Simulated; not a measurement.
# TbAs: what a guessed cell relaxes into

Where does this trial cell of TbAs go when cell and atoms are let free?

Computed with an electronic-structure code (DFT PBE, scalar-relativistic, plane waves, PAW; 4f electrons in the core of a trivalent norm-conserving potential, unless a step's input says otherwise).

**Measured values to compare with.**

From a printed reference work, data compilation, for a bulk crystal of TbAs: lattice constant a 5.827 Å.

The results are compared with them further down.

### Step 1. The starting structure

The structure is cubic, space group Fm-3m (No. 225). The conventional cell has a = 5.869 Å, b = 5.869 Å, c = 5.869 Å, α = 90.00°, β = 90.00°, γ = 90.00°. Around Tb (site symmetry m-3m) lie 6 As at 2.93 Å. As (site symmetry m-3m) is surrounded by 6 Tb at 2.93 Å.

Coordinates:

```cif
data_structure
_symmetry_space_group_name_H-M 'P 1'
_symmetry_Int_Tables_number 1
_cell_length_a 4.1497
_cell_length_b 4.1497
_cell_length_c 4.1497
_cell_angle_alpha 60.000
_cell_angle_beta 60.000
_cell_angle_gamma 60.000
_cell_volume 50.53
loop_
_atom_site_label
_atom_site_type_symbol
_atom_site_fract_x
_atom_site_fract_y
_atom_site_fract_z
_atom_site_occupancy
Tb1 Tb 0.50000 0.50000 0.50000 1
As1 As 0.00000 0.00000 0.00000 1
```

A structure generator made this guess: species swapped into a database cell of NdAs (Fm-3m, No. 225), with As on the Nd sites and Tb on the As sites. The dimensions are guesses.

### Step 2. The guess as it stands, on a coarse mesh

Contents of input.yaml:

```yaml
crystal:
  lattice:
    - [0.0, 2.93425521, 2.93425521]
    - [2.93425521, 0.0, 2.93425521]
    - [2.93425521, 2.93425521, 0.0]
  atoms:
    - { symbol: Tb, position: [0.5, 0.5, 0.5] }
    - { symbol: As, position: [0.0, 0.0, 0.0] }
basis:
  ecutwfc: 690
kpoints:
  mp_grid: { grid: [6, 6, 6] }
hamiltonian:
  xc: pbe
  pseudopotentials:
    kind: paw
    paw: { Tb: "pseudopotentials/pbe/nc/lanthanide_3plus/Tb.nc.paw" }
scf:
  occupations: { method: gaussian, width: 0.1 }
  lower_state_search: "off"
output:
  forces: true
  stress: true
  eigenvalues: true
```

Launch:

```console
> dft run input.yaml --threads 1 --pin off --max-ram 2560MiB --backend cpu --events-out ev --progress --plain --runs-dir out
```

Output, shortened:

```text
[...]
SCF converged after 7 iterations
Free energy (F): -6019.682809 eV
[...]
E sigma→0 (E₀):  -6019.681817 eV
Entropy (-TS):   -0.001983 eV (-0.991 meV/atom)
Fermi energy:    10.421968 eV
[...]
--- Forces (eV/Å), atoms counted from 1 ---
  atom   1  Tb     0.00000000    -0.00000000    -0.00000000
  atom   2  As    -0.00000000     0.00000000    -0.00000000
[...]
--- Stress (GPa, compression-positive) ---
       -0.830503      -0.000000       0.000000
        0.000000      -0.830503       0.000000
        0.000000       0.000000      -0.830503
  P = ⅓ Tr σ = -0.8305 GPa (-8.305 kbar)
--- Band table (eV; the first three rows and the last of 16) ---
  k-point 0: bands = ["-35.1046", "-23.7881", "-23.7881", "-23.7742", "-23.7742", "-23.7742", "-11.7545", "-11.7545", "-11.7545", "-0.2940", "11.1192", "11.1192", "11.1192", "12.0023", "12.0023", "12.0023", "12.8024"]
[...]
```

Run time: 1.7 s. Hardware: 1 thread of Arm Neoverse V2, shared host; peak memory 0.29 GiB.

Read-out: pressure -0.8 GPa, largest force 0.00 eV/Å, gap on this mesh none (metal). The coarse relaxation is skipped.

### Step 3. Relaxation on the finer mesh

input.yaml: that of step 2 with these lines changed.

```diff
@@ -11,3 +11,3 @@
 kpoints:
-  mp_grid: { grid: [6, 6, 6] }
+  mp_grid: { grid: [16, 16, 16] }
 hamiltonian:
@@ -19,3 +19,2 @@
   occupations: { method: gaussian, width: 0.1 }
-  lower_state_search: "off"
 output:
@@ -24 +23,6 @@
   eigenvalues: true
+relax:
+  adjacent_minimum: "off"
+  f_tol: 0.01
+  max_steps: 80
+  cell: { stress_tol: 0.05 }
```

Launch:

```console
> dft run input.yaml --threads 1 --pin off --max-ram 2560MiB --backend cpu --events-out ev --progress --plain --runs-dir out
```

Output:

```text
Warning: RAYON_NUM_THREADS=1 ignored (pool sized by the plan → 1); use --threads N
Tb: read from a norm-conserving record beside PAW files; such a site has no one-centre terms, and under a hybrid no exact exchange with its core (scaled_semilocal), whatever hamiltonian.pseudopotentials.frozen_core_exchange says
Engine: dft, aarch64-unknown-linux-gnu
Pseudopotentials: kind: paw
Pseudopotential: Tb, nc, valence charge 11, recommended cutoff 680.284656 eV (normal), <dir>
Pseudopotential: As, paw, valence charge 15, recommended cutoff 420 eV (normal), As.paw
Functional definition: PBE
  parameter kappa = 0.804
  parameter beta = 0.06672455060314922
  exchange = pbe_x(kappa = kappa, mu = beta*pi^2/3)
  correlation = pbe_c(beta = beta)
Crystal: 2 atoms, lattice volume = 50.527 Å³
Basis set: ecut = 690 eV, 2085 PW (Γ), exchange–correlation on 72×72×72 points (8 copies of the dense FFT grid, shifted against one another)
Bands: 17, of which v1, the nominal top of the filled ones, is band 13 counted from 1 (12 counted from 0)
Symmetry: 48 space group operations
Space group: Fm-3m (ITA 225), of the structure as read, at distance tolerance 3.7e-5 Å
k-points: 145 of 4096
Non-local potential: Tb, projectors of the file, l = 0: 2, l = 1: 2, l = 2: 2, l = 3: 1
Non-local potential: As, projectors of the file, l = 0: 2, l = 1: 2, l = 2: 3, l = 3: 1
PAW form: soft (Blöchl's): semilocal exchange-correlation on the pseudo side does not see the compensation charge
PAW one-centre angular grid: As, 590 points (default); XC on 64 Gauss nodes
Initial density: superposition of atomic densities (chi_scale 0.1, normalization cell)
Initial wavefunctions: pseudopotential atomic-orbital guess
Functional: x = pbe(κ = 0.804, μ = 0.2195149727645171), c = pbe(β = 0.06672455060314922)
SCF iter   1: F=—  HF=-6019.937899 eV  |F-HF|=—  |Δ(HF+E_count)|=         —  Δρ=3.26e-2  dr2=1.05e0  ethr=3.10e-3  ⟨swp⟩=6.4  Hψ=12367  notcnv=0
preconditioner: auto → Kerker (q_TF=auto, 2.442 Å⁻¹)  [metal: Δε(μ)=0.039 eV  Ē_g=7.981 eV  σ=0.100 eV  W_gap=0.22  n_scr=14 (ndim 8)  ℏωp=14.8 eV  f_vac=0.000  D(μ)=0.12/eV (n_scr^D=0)]
SCF iter   2: F=—  HF=-6019.756615 eV  |F-HF|=—  |Δ(HF+E_count)|=   1.81e-1  Δρ=1.95e-2  dr2=3.43e-1  ethr=3.10e-3  ⟨swp⟩=2.0  Hψ=4263  notcnv=0
SCF iter   3: F=—  HF=-6019.694136 eV  |F-HF|=—  |Δ(HF+E_count)|=   6.25e-2  Δρ=4.49e-3  dr2=1.04e-2  ethr=1.32e-3  ⟨swp⟩=4.0  Hψ=5403  notcnv=0
SCF iter   4: F=—  HF=-6019.688464 eV  |F-HF|=—  |Δ(HF+E_count)|=   5.67e-3  Δρ=2.43e-3  dr2=1.57e-3  ethr=4.00e-5  ⟨swp⟩=2.7  Hψ=4896  notcnv=0
SCF iter   5: F=—  HF=-6019.689720 eV  |F-HF|=—  |Δ(HF+E_count)|=   1.26e-3  Δρ=3.74e-4  dr2=8.24e-5  ethr=6.06e-6  ⟨swp⟩=2.1  Hψ=2967  notcnv=0
SCF iter   6: F=—  HF=-6019.689766 eV  |F-HF|=—  |Δ(HF+E_count)|=   4.63e-5  Δρ=1.09e-4  dr2=9.94e-6  ethr=3.17e-7  ⟨swp⟩=2.9  Hψ=3646  notcnv=0
SCF iter   7: F=—  HF=-6019.689768 eV  |F-HF|=—  |Δ(HF+E_count)|=   1.86e-6  Δρ=2.48e-5  dr2=4.09e-7  ethr=3.82e-8  ⟨swp⟩=2.2  Hψ=3040  notcnv=0
SCF iter   8: F=-6019.689768 eV  HF=-6019.689768 eV  |F-HF|=1.25e-9  |Δ(HF+E_count)|=   4.56e-8  Δρ=3.94e-6  dr2=5.81e-9  ethr=3.85e-10  ⟨swp⟩=6.4  Hψ=11751  notcnv=0
SCF 1 converged in 8 iterations: F = -6019.689768 eV  dr2 = 5.81e-9
relax step   1: F+E_penalty+E_count = -6019.68976774 eV  Δ(F+E_penalty+E_count) = +0.000e0 eV  max|allowed force component| = 1.288e-28 eV/Å  Δτ_max = 0.0000 Å  P = -0.958 GPa  Ω = 50.527 Å³  (8 SCF iters, dr2 threshold 1.00e-7 eV, accepted)
Crystal: 2 atoms, lattice volume = 49.224 Å³
Initial density: handed on by an earlier stage of this run
Initial wavefunctions: those handed on with the density
iter 1 solved again at ethr=1.16e-6 eV; its pass at ethr=3.10e-3 eV (dr2=3.02e-4 eV) is discarded
SCF iter   1: F=—  HF=-6019.689659 eV  |F-HF|=—  |Δ(HF+E_count)|=         —  Δρ=6.41e-4  dr2=3.18e-4  ethr=1.16e-6  ⟨swp⟩=2.8  Hψ=17490  notcnv=0
preconditioner: auto → Kerker (q_TF=auto, 2.453 Å⁻¹)  [metal: Δε(μ)=0.069 eV  Ē_g=7.557 eV  σ=0.100 eV  W_gap=0.36  n_scr=14 (ndim 8)  ℏωp=15.0 eV  f_vac=0.000  D(μ)=0.25/eV (n_scr^D=0)]
SCF iter   2: F=—  HF=-6019.689605 eV  |F-HF|=—  |Δ(HF+E_count)|=   5.37e-5  Δρ=4.18e-4  dr2=1.32e-4  ethr=1.16e-6  ⟨swp⟩=1.5  Hψ=2541  notcnv=0
SCF iter   3: F=—  HF=-6019.689582 eV  |F-HF|=—  |Δ(HF+E_count)|=   2.26e-5  Δρ=1.08e-4  dr2=9.20e-6  ethr=5.09e-7  ⟨swp⟩=2.6  Hψ=3527  notcnv=0
SCF iter   4: F=—  HF=-6019.689583 eV  |F-HF|=—  |Δ(HF+E_count)|=   3.76e-7  Δρ=3.56e-5  dr2=6.19e-7  ethr=3.54e-8  ⟨swp⟩=2.5  Hψ=4275  notcnv=0
SCF iter   5: F=—  HF=-6019.689582 eV  |F-HF|=—  |Δ(HF+E_count)|=   5.15e-7  Δρ=2.24e-5  dr2=2.44e-7  ethr=7.69e-10  ⟨swp⟩=6.7  Hψ=11992  notcnv=0
SCF iter   6: F=-6019.689582 eV  HF=-6019.689582 eV  |F-HF|=1.04e-8  |Δ(HF+E_count)|=   1.51e-8  Δρ=6.25e-6  dr2=2.44e-8  ethr=7.69e-10  ⟨swp⟩=5.3  Hψ=8146  notcnv=0
SCF 2 converged in 6 iterations: F = -6019.689582 eV  dr2 = 2.44e-8
relax step   2: F+E_penalty+E_count = -6019.68958232 eV  Δ(F+E_penalty+E_count) = +1.854e-4 eV  max|allowed force component| = 9.918e-30 eV/Å  Δτ_max = 0.0000 Å  P = +1.060 GPa  Ω = 49.224 Å³  energy of the carried Pulay correction = +5.127e-5 eV  (6 SCF iters, dr2 threshold 2.00e-7 eV, rejected (line search))
Crystal: 2 atoms, lattice volume = 49.900 Å³
iter 1 solved again at ethr=4.10e-7 eV; its pass at ethr=3.10e-3 eV (dr2=1.07e-4 eV) is discarded
SCF iter   1: F=—  HF=-6019.691746 eV  |F-HF|=—  |Δ(HF+E_count)|=         —  Δρ=3.41e-4  dr2=9.23e-5  ethr=4.10e-7  ⟨swp⟩=3.1  Hψ=16772  notcnv=0
preconditioner: auto → Kerker (q_TF=auto, 2.447 Å⁻¹)  [metal: Δε(μ)=0.044 eV  Ē_g=7.508 eV  σ=0.100 eV  W_gap=0.23  n_scr=14 (ndim 8)  ℏωp=14.9 eV  f_vac=0.000  D(μ)=0.25/eV (n_scr^D=0)]
SCF iter   2: F=—  HF=-6019.691730 eV  |F-HF|=—  |Δ(HF+E_count)|=   1.62e-5  Δρ=2.20e-4  dr2=3.68e-5  ethr=3.55e-7  ⟨swp⟩=1.5  Hψ=2543  notcnv=0
SCF iter   3: F=—  HF=-6019.691723 eV  |F-HF|=—  |Δ(HF+E_count)|=   6.93e-6  Δρ=5.56e-5  dr2=2.38e-6  ethr=1.41e-7  ⟨swp⟩=3.0  Hψ=3568  notcnv=0
SCF iter   4: F=—  HF=-6019.691725 eV  |F-HF|=—  |Δ(HF+E_count)|=   2.11e-6  Δρ=2.11e-5  dr2=3.02e-7  ethr=9.16e-9  ⟨swp⟩=2.3  Hψ=3807  notcnv=0
SCF iter   5: F=—  HF=-6019.691725 eV  |F-HF|=—  |Δ(HF+E_count)|=   3.52e-7  Δρ=1.19e-5  dr2=4.89e-8  ethr=1.16e-9  ⟨swp⟩=2.3  Hψ=4238  notcnv=0
SCF iter   6: F=—  HF=-6019.691725 eV  |F-HF|=—  |Δ(HF+E_count)|=   6.12e-9  Δρ=3.01e-6  dr2=5.89e-9  ethr=1.88e-10  ⟨swp⟩=3.5  Hψ=3900  notcnv=0
SCF iter   7: F=—  HF=-6019.691725 eV  |F-HF|=—  |Δ(HF+E_count)|=   1.21e-9  Δρ=5.66e-7  dr2=1.18e-10  ethr=2.27e-11  ⟨swp⟩=2.3  Hψ=3314  notcnv=0
SCF iter   8: F=-6019.691725 eV  HF=-6019.691725 eV  |F-HF|=1.82e-12  |Δ(HF+E_count)|=  1.82e-10  Δρ=8.99e-8  dr2=2.81e-12  ethr=1.00e-12  ⟨swp⟩=6.6  Hψ=11174  notcnv=0
SCF 3 converged in 8 iterations: F = -6019.691725 eV  dr2 = 2.81e-12
relax step   3: F+E_penalty+E_count = -6019.69172474 eV  Δ(F+E_penalty+E_count) = -1.957e-3 eV  max|allowed force component| = 6.590e-30 eV/Å  Δτ_max = 0.0000 Å  P = -0.019 GPa  Ω = 49.900 Å³  energy of the carried Pulay correction = +2.451e-5 eV  (8 SCF iters, accepted)
Initial wavefunctions: pseudopotential atomic-orbital guess (no wavefunctions were taken with the density)
iter 1 solved again at ethr=2.92e-8 eV; its pass at ethr=3.10e-3 eV (dr2=7.60e-6 eV) is discarded
SCF iter   1: F=—  HF=-6019.691703 eV  |F-HF|=—  |Δ(HF+E_count)|=         —  Δρ=5.89e-6  dr2=1.00e-9  ethr=2.92e-8  ⟨swp⟩=4.9  Hψ=20576  notcnv=0
preconditioner: auto → Kerker (q_TF=auto, 2.447 Å⁻¹)  [metal: Δε(μ)=0.047 eV  Ē_g=7.503 eV  σ=0.100 eV  W_gap=0.25  n_scr=14 (ndim 8)  ℏωp=14.9 eV  f_vac=0.000  D(μ)=0.25/eV (n_scr^D=0)]
SCF iter   2: F=—  HF=-6019.691704 eV  |F-HF|=—  |Δ(HF+E_count)|=   6.52e-7  Δρ=3.10e-6  dr2=3.14e-10  ethr=3.86e-12  ⟨swp⟩=3.3  Hψ=5813  notcnv=0
SCF iter   3: F=-6019.691704 eV  HF=-6019.691704 eV  |F-HF|=5.46e-12  |Δ(HF+E_count)|=   1.66e-9  Δρ=1.57e-7  dr2=6.92e-12  ethr=1.00e-12  ⟨swp⟩=6.4  Hψ=15171  notcnv=0
SCF 4 converged in 3 iterations: F = -6019.691704 eV  dr2 = 6.92e-12
relax step   4: F+E_penalty+E_count = -6019.69170376 eV  Δ(F+E_penalty+E_count) = +2.098e-5 eV  max|allowed force component| = 9.598e-30 eV/Å  Δτ_max = 0.0000 Å  P = -0.021 GPa  Ω = 49.900 Å³  stress off target by 2.09e-2 GPa  SCF on the basis re-selected at this cell (its energy is not comparable with the rows above)  (3 SCF iters)
basis re-selected at this cell: Δ(F+E_penalty+E_count) = +2.098e-5 eV, ΔP = -0.002 GPa vs the last step (what re-selecting the basis moved, of the pressure what is left beyond the Pulay correction that the steps carried, after the strain that the cell walked since its last selection, with what the two solves' SCF thresholds leave and, on support functions, any second-order correction that the steps lacked; it is no measure of the basis error at this ecutwfc). This SCF's stress stands 2.09e-2 GPa from its target on what of the cell is left free (relax.cell.stress_tol is 5.00e-2 GPa) and its largest allowed force component is 9.60e-30 eV/Å (relax.f_tol is 1.00e-2 eV/Å): within both
SCF converged after 3 iterations
Free energy (F): -6019.691704 eV
Harris-Foulkes:  -6019.691704 eV  (|F-HF|=5.46e-12)
Internal energy: -6019.690438 eV  (E = F + TS)
E sigma→0 (E₀):  -6019.691071 eV
Entropy (-TS):   -0.001266 eV (-0.633 meV/atom)
Fermi energy:    10.757767 eV
--- Per-component energies (eV) ---
  E_band       = -322.156312
  E_kinetic    = 384.402147
  E_local      = -2295.983082  (includes V_loc(G=0)·N_el)
  E_nonlocal   = -638.974959
  E_hartree    = 1137.560436
  E_xc         = -373.842161
  E_vxc        = -278.336097  (∫ρ·V_xc dr)
  E_paw        = -1835.457369  (= ΣΔE_a)
  E_vpaw       = 231.614857  (= ΣTr[D̂ρ^β])
  E_aug_tail   = -0.000003  (compensation charges beyond the density's cutoff)
  E_ewald      = -2397.395446
  E_smearing   = -0.001266  (= −TS)
  E_closure    = -0.000000  (closes the sum)
  Σ components = -6019.691704   (vs F -6019.691704, Δ=0.00e0)
--- Forces (eV/Å), atoms counted from 1 ---
  atom   1  Tb     0.00000000    -0.00000000     0.00000000
  atom   2  As     0.00000000    -0.00000000    -0.00000000
  max |Σ_I F_I| component: 2.71e-29 eV/Å
--- Stress (GPa, compression-positive) ---
       -0.020871       0.000000      -0.000000
       -0.000000      -0.020871      -0.000000
        0.000000      -0.000000      -0.020871
  P = ⅓ Tr σ = -0.0209 GPa (-0.209 kbar)
--- Band table (eV; the first three rows and the last of 145) ---
  k-point 0: bands = ["-34.8824", "-23.6459", "-23.6459", "-23.6315", "-23.6315", "-23.6315", "-11.5378", "-11.5378", "-11.5378", "-0.1837", "11.2917", "11.2917", "11.2917", "12.1666", "12.1666", "12.1666", "12.9847"]
  k-point 1: bands = ["-34.8821", "-23.6460", "-23.6460", "-23.6315", "-23.6315", "-23.6315", "-11.5470", "-11.5384", "-11.5384", "-0.1378", "10.8004", "10.9959", "10.9959", "12.2732", "12.2732", "12.3634", "13.3120"]
  k-point 2: bands = ["-34.8810", "-23.6460", "-23.6460", "-23.6315", "-23.6314", "-23.6314", "-11.5731", "-11.5400", "-11.5400", "-0.0040", "9.9458", "10.4703", "10.4703", "12.4789", "12.4789", "12.5423", "14.0418"]
  k-point 144: bands = ["-34.8704", "-23.6461", "-23.6448", "-23.6311", "-23.6311", "-23.6302", "-11.6671", "-11.6671", "-11.6177", "1.0053", "8.4024", "8.5296", "8.5296", "13.6113", "13.6113", "14.5984", "15.5522"]
--- Relaxed structure (3 steps of the walk, 2 accepted, 1 SCFs on fresh bases) ---
  F+E_penalty+E_count = -6019.69170376 eV   max|allowed force component| = 9.598e-30 eV/Å   (the final SCF, on the basis selected at the relaxed cell)
  cell:  # Å, volume = 49.8997 Å³
    - [-4.585834829606032e-34, 2.9220604405662858, 2.9220604405662858]
    - [2.9220604405662858, 3.0572232197373535e-34, 2.9220604405662858]
    - [2.9220604405662858, 2.9220604405662858, -4.585834829606032e-34]
  atoms:
    - { symbol: Tb, position: [0.5, 0.5, 0.5] }
    - { symbol: As, position: [-1.1037479222455624e-46, 1.09131132593857e-46, 1.0975296240920664e-46] }
```

Wall time 57 s (1 thread of Arm Neoverse V2, shared host); peak memory 0.48 GiB.

The steps of the relaxation:

| step | E - E(step 1) (eV/cell) | largest force component (eV/Å) | pressure (GPa) | volume (Å³) |
| --- | --- | --- | --- | --- |
| 1 | 0.0000 | 0.0000 | -0.96 | 50.53 |
| 2 | 0.0002 | 0.0000 | 1.06 | 49.22 |
| 3 | -0.0020 | 0.0000 | -0.02 | 49.90 |
| 4 | -0.0019 | 0.0000 | -0.02 | 49.90 |

Step 1 is the start. Step 4 repeats the geometry before it on a plane-wave basis chosen anew for that cell, so its energy need not be comparable with the rows above. Step 2 was tried and not accepted.

Lengths and angles in the start's conventional setting:

|  | before | after | change |
| --- | --- | --- | --- |
| a (Å) | 5.869 | 5.844 | -0.4 % |
| b (Å) | 5.869 | 5.844 | -0.4 % |
| c (Å) | 5.869 | 5.844 | -0.4 % |
| volume (Å³/atom) | 25.26 | 24.95 | -1.2 % |
| shortest distance (Å) | 2.934 | 2.922 | -0.4 % |
| space group (0.01 Å) | Fm-3m | Fm-3m | same |

Forces and stress were held to the start's 48 operations: a distortion of lower symmetry was not tested.

### Step 4. Results

```
                              quantity                                                                      value
symmetry at the end (tolerance 0.05 Å)                                                space group Fm-3m (No. 225)
                     conventional cell  a = 5.844 Å, b = 5.844 Å, c = 5.844 Å, α = 90.00°, β = 90.00°, γ = 90.00°
                                volume                                                              24.95 Å³/atom
              energy over the elements                                                              -1.55 eV/atom
                       gap on the mesh                                                               none (metal)
```

**Reading.** The space group Fm-3m (No. 225) is kept, and the volume per atom shrinks by 1.2 % from the first guess. A negative formation energy is needed for stability but isn't enough; other structures and compounds were not set against it here. No finished test with a distortion of lower symmetry is shown, so the end may be a saddle point. The runs treat Tb without spin-orbit coupling. The lanthanide's 4f electrons sit in the core of its potential, so it is trivalent by construction and shows no f bands or moments. A measured lattice constant a of TbAs is 5.827 Å (a printed reference work, data compilation); the calculated 5.844 Å misses it by +0.3 %. That is the cell relaxed with PBE. The calculation is for a static lattice.

